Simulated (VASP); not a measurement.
# Ge48H18O in VASP: single point with PBE+D3(BJ)

Aim: the single point of Ge48H18O with PBE+D3(BJ).

Program: VASP 6.6.1. These are calculated values, not measurements. Logs are shortened: lines on timing, memory, paths and dates and some standing lists are left out, and cuts for length are marked.

### 1 Starting point

The cell holds a slab with vacuum, 67 atoms: a = 11.316 Å, b = 11.316 Å, c = 23.742 Å, α = 90.00°, β = 90.00°, γ = 90.00°.

The cell was built by a generator and needn't be a form met in nature.

### 2 Single point, PBE+D3(BJ)

INCAR

```
SYSTEM = Ge48H18O
ALGO = Normal ; EDIFF = 1E-6
ENCUT = 400 ; GGA = PE
ISIF = 2 ; ISMEAR = 0
ISYM = 0 ; IVDW = 12
LASPH = .True. ; LCHARG = .False.
LREAL = Auto ; LUSENCCL = .False.
LWAVE = .False. ; NBANDS = 387
NELM = 80 ; PREC = Accurate
SIGMA = 0.05
```

KPOINTS

```
k-points
0
Gamma
  1 1 1
  0 0 0
```

POSCAR

```
Ge48H18O
1.0
    8.0016203359      8.0016203359      0.0000000000
   -8.0016203359      8.0016203359      0.0000000000
    0.0000000000      0.0000000000     23.7419000000
Ge H O
48 18 1
Direct
    0.7005149941      0.2994850059      0.4246458792
    0.7994850059      0.7005149941      0.4246458792
    0.0494850059      0.9505149941      0.4524448338
    0.2994850059      0.2005149941      0.4246458792
    0.9505149941      0.5494850059      0.4524448338
    0.2005149941      0.7994850059      0.4246458792
    0.4505149941      0.0494850059      0.4524448338
    0.5494850059      0.4505149941      0.4524448338
    0.8750000000      0.3750000000      0.3831791053
    0.8750000000      0.8750000000      0.3831791053
    0.1250000000      0.1250000000      0.3831791053
    0.3750000000      0.3750000000      0.3831791053
    0.1250000000      0.6250000000      0.3831791053
    0.3750000000      0.8750000000      0.3831791053
    0.6250000000      0.1250000000      0.3831791053
    0.6250000000      0.6250000000      0.3831791053
    0.0000000000      0.2500000000      0.3236008913
    0.0000000000      0.7500000000      0.3236008913
    0.2500000000      0.0000000000      0.3236008913
    0.5000000000      0.2500000000      0.3236008913
    0.2500000000      0.5000000000      0.3236008913
    0.5000000000      0.7500000000      0.3236008913
    0.7500000000      0.0000000000      0.3236008913
    0.7500000000      0.5000000000      0.3236008913
    0.8750000000      0.1250000000      0.2640226772
    0.8750000000      0.6250000000      0.2640226772
    0.1250000000      0.8750000000      0.2640226772
    0.3750000000      0.1250000000      0.2640226772
    0.1250000000      0.3750000000      0.2640226772
    0.3750000000      0.6250000000      0.2640226772
    0.6250000000      0.8750000000      0.2640226772
    0.6250000000      0.3750000000      0.2640226772
    0.7500000000      0.2500000000      0.2044444632
    0.7500000000      0.7500000000      0.2044444632
    0.0000000000      0.0000000000      0.2044444632
    0.2500000000      0.2500000000      0.2044444632
    0.0000000000      0.5000000000      0.2044444632
    0.2500000000      0.7500000000      0.2044444632
    0.5000000000      0.0000000000      0.2044444632
    0.5000000000      0.5000000000      0.2044444632
    0.8750000000      0.3750000000      0.1448662491
    0.8750000000      0.8750000000      0.1448662491
    0.1250000000      0.1250000000      0.1448662491
    0.3750000000      0.3750000000      0.1448662491
    0.1250000000      0.6250000000      0.1448662491
    0.3750000000      0.8750000000      0.1448662491
    0.6250000000      0.1250000000      0.1448662491
    0.6250000000      0.6250000000      0.1448662491
    0.9510221023      0.2989778977      0.1052990704
    0.7989778977      0.4510221023      0.1052990704
    0.9510221023      0.7989778977      0.1052990704
    0.7989778977      0.9510221023      0.1052990704
    0.2010221023      0.0489778977      0.1052990704
    0.0489778977      0.2010221023      0.1052990704
    0.4510221023      0.2989778977      0.1052990704
    0.2989778977      0.4510221023      0.1052990704
    0.2010221023      0.5489778977      0.1052990704
    0.0489778977      0.7010221023      0.1052990704
    0.4510221023      0.7989778977      0.1052990704
    0.2989778977      0.9510221023      0.1052990704
    0.7010221023      0.0489778977      0.1052990704
    0.5489778977      0.2010221023      0.1052990704
    0.7010221023      0.5489778977      0.1052990704
    0.5489778977      0.7010221023      0.1052990704
    0.3081608730      0.7014867067      0.5180434633
    0.2085281809      0.7818241320      0.5406278621
    0.2459374383      0.7540625617      0.5068744562
```

Potentials or basis: VASP PAW PBE potentials, release 64 (Ge_d, H, O).

Command:

```console
> cat potpaw_PBE.64/Ge_d/POTCAR potpaw_PBE.64/H/POTCAR potpaw_PBE.64/O/POTCAR > POTCAR
> mpirun -np 1 vasp_gam > vasp.out
```

OUTCAR:

```text
SYSTEM = Ge48H18O
   EDIFF = 1E-6
   ENCUT = 400
   GGA = PE
   ISIF = 2
   ISMEAR = 0
   ISYM = 0
   IVDW = 12
   LASPH = .True.
   LREAL = Auto
   NELM = 80
   PREC = Accurate
 IVDW          = 12

 ion  position               nearest neighbor table
   1  0.701  0.299  0.425-   9 2.37  15 2.37   8 2.51
   2  0.799  0.701  0.425-  10 2.37  16 2.37   5 2.51
   3  0.049  0.951  0.452-   6 2.51  10 2.71  11 2.71
   4  0.299  0.201  0.425-  11 2.37  12 2.37   7 2.51
   5  0.951  0.549  0.452-   2 2.51   9 2.71  13 2.71
   6  0.201  0.799  0.425-  67 2.08  14 2.37  13 2.37   3 2.51
   7  0.451  0.049  0.452-   4 2.51  14 2.71  15 2.71
   8  0.549  0.451  0.452-   1 2.51  12 2.71  16 2.71
   9  0.875  0.375  0.383-   1 2.37  17 2.45  24 2.45   5 2.71
  10  0.875  0.875  0.383-   2 2.37  18 2.45  23 2.45   3 2.71
  11  0.125  0.125  0.383-   4 2.37  17 2.45  19 2.45   3 2.71
  12  0.375  0.375  0.383-   4 2.37  20 2.45  21 2.45   8 2.71
  13  0.125  0.625  0.383-   6 2.37  18 2.45  21 2.45   5 2.71
  14  0.375  0.875  0.383-   6 2.37  19 2.45  22 2.45   7 2.71
[... 32 lines left out ...]
  47  0.625  0.125  0.145-  61 1.54  62 1.54  33 2.45  39 2.45
  48  0.625  0.625  0.145-  63 1.54  64 1.54  34 2.45  40 2.45
  49  0.951  0.299  0.105-  41 1.54
  50  0.799  0.451  0.105-  41 1.54
  51  0.951  0.799  0.105-  42 1.54
  52  0.799  0.951  0.105-  42 1.54
  53  0.201  0.049  0.105-  43 1.54
  54  0.049  0.201  0.105-  43 1.54
[... 10 lines left out ...]
  65  0.308  0.701  0.518-  67 0.96
  66  0.209  0.782  0.541-  67 0.96
  67  0.246  0.754  0.507-  65 0.96  66 0.96   6 2.08

IMPORTANT INFORMATION: All symmetrisations will be switched off!
NOSYMM: (Re-)initialisation of all symmetry stuff for point group C_1.

----------------------------------------------------------------------------------------

                                     Primitive cell

  volume of cell :    3040.1944

  direct lattice vectors                    reciprocal lattice vectors
     8.001620336  8.001620336  0.000000000     0.062487344  0.062487344 -0.000000000
    -8.001620336  8.001620336  0.000000000    -0.062487344  0.062487344  0.000000000
     0.000000000  0.000000000 23.741900000     0.000000000 -0.000000000  0.042119628

  length of vectors
    11.316000000 11.316000000 23.741900000     0.088370449  0.088370449  0.042119628

  position of ions in fractional coordinates (direct lattice)
     0.700514994  0.299485006  0.424645879
     0.799485006  0.700514994  0.424645879
     0.049485006  0.950514994  0.452444834
     0.299485006  0.200514994  0.424645879
     0.950514994  0.549485006  0.452444834
     0.200514994  0.799485006  0.424645879
[... 59 lines left out ...]
     0.208528181  0.781824132  0.540627862
     0.245937438  0.754062562  0.506874456

  ion indices of the primitive-cell ions
   primitive index   ion index
                 1           1
                 2           2
                 3           3
                 4           4
                 5           5
                 6           6
[... 59 lines left out ...]
                66          66
                67          67

----------------------------------------------------------------------------------------

 KPOINTS: k-points

Automatic generation of k-mesh.
 Grid dimensions read from file:
 generate k-points for:    1    1    1

 Generating k-lattice:

  Cartesian coordinates                     Fractional coordinates (reciprocal lattice)
     0.062487344  0.062487344 -0.000000000     1.000000000  0.000000000  0.000000000
    -0.062487344  0.062487344  0.000000000     0.000000000  1.000000000  0.000000000
     0.000000000 -0.000000000  0.042119628     0.000000000  0.000000000  1.000000000

  Length of vectors
     0.088370449  0.088370449  0.042119628

  Shift w.r.t. Gamma in fractional coordinates (k-lattice)
     0.000000000  0.000000000  0.000000000

 Subroutine IBZKPT returns following result:
 ===========================================

 Found      1 irreducible k-points:

 Following reciprocal coordinates:
            Coordinates               Weight
  0.000000  0.000000  0.000000      1.000000
   k-points           NKPTS =      1   k-points in BZ     NKDIM =      1   number of bands    NBANDS=    387
   number of dos      NEDOS =    301   number of ions     NIONS =     67
   total plane-waves  NPLWV = ******
   dimension x,y,z NGX =    80 NGY =   80 NGZ =  160
   dimension x,y,z NGXF=   160 NGYF=  160 NGZF=  320
   ions per type =              48  18   1
   NGX,Y,Z   is equivalent  to a cutoff of  11.75, 11.75, 11.20 a.u.
   NGXF,Y,Z  is equivalent  to a cutoff of  23.51, 23.51, 22.41 a.u.
 SYSTEM =  Ge48H18O
   PREC   = accura    normal or accurate (medium, high low for compatibility)
   ISTART =      0    job   : 0-new  1-cont  2-samecut
   ICHARG =      2    charge: 1-file 2-atom 10-const
   ISPIN  =      1    spin polarized calculation?
   LNONCOLLINEAR =      F non collinear calculations
   LSORBIT =      F    spin-orbit coupling
   LASPH  =      T    aspherical Exc in radial PAW
   ENCUT  =  400.0 eV  29.40 Ry    5.42 a.u.  18.45 18.45 38.72*2*pi/ulx,y,z
   NELM   =     80;   NELMIN=  2; NELMDL= -5     # of ELM steps
   EDIFF  = 0.1E-05   stopping-criterion for ELM
   LREAL  =      T    real-space projection
   EDIFFG = 0.1E-04   stopping-criterion for IOM
   NSW    =      0    number of steps for IOM
   IBRION =     -1    ionic relax: 0-MD 1-quasi-New 2-CG
   NFREE  =      0    steps in history (QN), initial steepest desc. (CG)
   ISIF   =      2    stress and relaxation
   ISYM   =      0    0-nonsym 1-usesym 2-fastsym
   POTIM  = 0.5000    time-step for ionic-motion
   TEBEG  =    0.0;   TEEND  =   0.0 temperature during run
   PSTRESS=    0.0 pullay stress
   NELECT =     696.0000    total number of electrons
   NUPDOWN=      -1.0000    fix difference up-down
   EMIN   =  10.00;   EMAX   =-10.00  energy-range for DOS
   EFERMI =   0.00;   METHOD = LEGACY
   ISMEAR =     0;   SIGMA  =   0.05  broadening in eV -4-tet -1-fermi 0-gaus
   EFERMI_NEDOS =   21; number of points for ismear=-14 and -15
   IALGO  =     38    algorithm
   IMIX   =      4    mixing-type and parameters
     AMIX     =   0.40;   BMIX     =  1.00
     AMIX_MAG =   1.60;   BMIX_MAG =  1.00
  volume/ion in A,a.u.               =      45.38       306.21
  Fermi-wavevector in a.u.,A,eV,Ry     =   1.001484  1.892531 13.646245  1.002971
  Thomas-Fermi vector in A             =   2.133909
   LORBIT       =      0    0 simple, 1 ext, 2 COOP (PROOUT), +10 PAW based schemes
   GGA     = PE    functional components
   LHFCALC =     F    Hartree Fock is set to
   AEXX    =    0.0000 exact exchange contribution
   IVDW    =    12    specifies the selected vdW correction
   LEPSILON=     F    determine dielectric tensor
   LRPA    =     F    only Hartree local field effects (RPA)
 non-spin polarized calculation
 Gauss-broadening in eV      SIGMA  =   0.05
  energy-cutoff  :      400.00
  volume of cell :     3040.19
 maximum number of plane-waves:     27645
 NGX is ok and might be reduce to    80
   NGX = 37   NGY = 37   NGZ = 77

 number of electron     695.9999427 magnetization

 Free energy of the ion-electron system (eV)
  ---------------------------------------------------
  ext. energy  EPLUGINS =         0.00000000
  ---------------------------------------------------
  free energy    TOTEN  =      -269.27251186 eV

  energy without entropy =     -269.23102058  energy(sigma->0) =     -269.25176622

 E-fermi :  -1.0414     XC(G=0):  -4.4335

 val. band max:       -1.0694594745   @ k =   0.0000   0.0000   0.0000
 cond. band min:      -1.0134361893   @ k =   0.0000   0.0000   0.0000
 fundamental gap:      0.0560232852
 Fermi energy:        -1.0413782160

 k-point     1 :       0.0000    0.0000    0.0000
  band No.  band energies     occupation
      1     -25.8927      2.00000
      2     -25.7695      2.00000
      3     -25.7330      2.00000
      4     -25.6186      2.00000
      5     -25.6152      2.00000
      6     -25.6141      2.00000
[... 352 lines left out ...]
    359       0.9143      0.00000
    360       0.9253      0.00000
 [bands above 360 left out]

------------------------ aborting loop because EDIFF is reached ----------------------------------------

 Edisp (eV)  -11.76463

 E8    (eV) :    -5.2834

  FORCE on cell =-STRESS in cart. coord.  units (eV):
  Direction    XX          YY          ZZ          XY          YZ          ZX
  --------------------------------------------------------------------------------------
  -------------------------------------------------------------------------------------
  Total      24.84440     8.93314     0.31782     0.18202    -0.03127     0.34039
  in kB      13.09296     4.70775     0.16749     0.09592    -0.01648     0.17938
  external pressure =        5.99 kB  Pullay stress =        0.00 kB

 VOLUME and BASIS-vectors are now :
 -----------------------------------------------------------------------------
  energy-cutoff  :      400.00
  volume of cell :     3040.19
      direct lattice vectors                 reciprocal lattice vectors
     8.001620336  8.001620336  0.000000000     0.062487344  0.062487344 -0.000000000
    -8.001620336  8.001620336  0.000000000    -0.062487344  0.062487344  0.000000000
     0.000000000  0.000000000 23.741900000     0.000000000 -0.000000000  0.042119628

 POSITION                                       TOTAL-FORCE (eV/Angst)
 -----------------------------------------------------------------------------------
      3.20889      8.00162     10.08190        -0.120681     -0.001811     -0.528320
      0.79192     12.00243     10.08190         0.134689      0.009251     -0.510534
     -7.20970      8.00162     10.74190        -1.122722     -0.004555     -0.107965
      0.79192      4.00081     10.08190         0.130055     -0.007429     -0.508318
      3.20889     12.00243     10.74190         1.084014      0.016065      0.065106
     -4.79273      8.00162     10.08190        -0.322631     -0.010121     -0.735514
[... 59 lines left out ...]
     -4.58730      7.92442     12.83553        -0.778826     -0.089879      0.533728
     -4.06582      8.00162     12.03416         0.162696      0.018447      0.070519
 -----------------------------------------------------------------------------------
    total drift:                               -0.001284     -0.000434      0.021897

  FREE ENERGIE OF THE ION-ELECTRON SYSTEM (eV)
  ---------------------------------------------------
  free  energy   TOTEN  =      -281.0371457484 eV

  energy  without entropy=     -280.9956544686  energy(sigma->0) =     -281.01640011
```

It took 5.9 min on 1 × NVIDIA H100 80GB with 1 thread of AMD EPYC 7R13 (Zen 3), shared host; peak memory 2.3 GiB.

What came out:

```yaml
Free_energy: -281.0371 eV
Largest_force: 1.274 eV/Å
Band_gap_on_the_k_mesh: 0.06 eV, direct
Dispersion_energy_per_atom: -0.176 eV
```

Forces in eV/Å, atoms in the order of the input:
```
Ge  -0.121 -0.002 -0.528
Ge   0.135  0.009 -0.511
Ge  -1.123 -0.005 -0.108
Ge   0.130 -0.007 -0.508
Ge   1.084  0.016  0.065
Ge  -0.323 -0.010 -0.736
Ge   1.089 -0.014  0.068
Ge  -1.102 -0.001  0.011
Ge  -0.099  1.080  0.541
Ge   0.097  1.093  0.559
Ge   0.098 -1.094  0.561
Ge   0.098  1.047  0.524
Ge  -0.233 -1.193  0.364
Ge  -0.227  1.196  0.373
Ge  -0.097 -1.079  0.540
Ge   0.098 -1.050  0.524
Ge   0.009 -0.016  0.276
Ge   0.190 -0.102 -0.452
Ge   0.185  0.101 -0.452
Ge  -0.009  0.001 -0.471
Ge  -0.041  0.007  0.279
Ge  -0.037 -0.010  0.277
Ge   0.009  0.015  0.278
Ge  -0.008  0.004 -0.471
Ge   0.037 -0.001 -0.051
Ge   0.191  0.074 -0.188
Ge  -0.302 -0.002 -0.212
Ge   0.193 -0.072 -0.188
Ge  -0.019  0.010 -0.045
Ge   0.039  0.000 -0.060
Ge  -0.021 -0.007 -0.046
Ge  -0.252 -0.001 -0.189
Ge  -0.046  0.001 -0.198
Ge   0.078 -0.029 -0.174
Ge   0.115  0.001 -0.135
Ge   0.077  0.028 -0.174
Ge  -0.099  0.006 -0.135
Ge  -0.053  0.001 -0.185
Ge  -0.099 -0.007 -0.135
Ge   0.081  0.000 -0.138
Ge   0.055  0.004  0.016
Ge  -0.067  0.018  0.016
Ge  -0.067 -0.018  0.016
Ge  -0.071 -0.006  0.020
Ge   0.050 -0.009  0.013
Ge   0.050  0.008  0.013
Ge   0.055 -0.005  0.017
Ge  -0.072  0.006  0.019
H   -0.068 -0.022  0.036
H    0.060 -0.009  0.042
H   -0.065 -0.016  0.036
H    0.074 -0.028  0.017
H   -0.065  0.016  0.036
H    0.074  0.029  0.017
H   -0.061 -0.010  0.037
H    0.080 -0.016  0.026
H   -0.076  0.021  0.036
H    0.066  0.012  0.041
H   -0.076 -0.021  0.035
H    0.065 -0.012  0.041
H   -0.068  0.022  0.036
H    0.060  0.009  0.042
H   -0.061  0.010  0.037
H    0.080  0.016  0.025
H    0.946  0.084 -0.022
H   -0.779 -0.090  0.534
O    0.163  0.018  0.071
```

Levels at points of the mesh, in eV from the valence-band top:
| k point | band 344 | band 345 | band 346 | band 347 | band 348 | band 349 | band 350 | band 351 | band 352 | band 353 |
| --- | --- | --- | --- | --- | --- | --- | --- | --- | --- | --- |
| (0.00, 0.00, 0.00) | -0.38 | -0.15 | -0.14 | -0.08 | 0.00 | 0.06 | 0.53 | 0.81 | 0.84 | 1.28 |

Caveat: the cutoff is under 1.25 times the usual one of these potentials, so pressure, stress and relaxed cells hold a basis-set (Pulay) error. As with any semilocal functional, this PBE gap is likely too small.
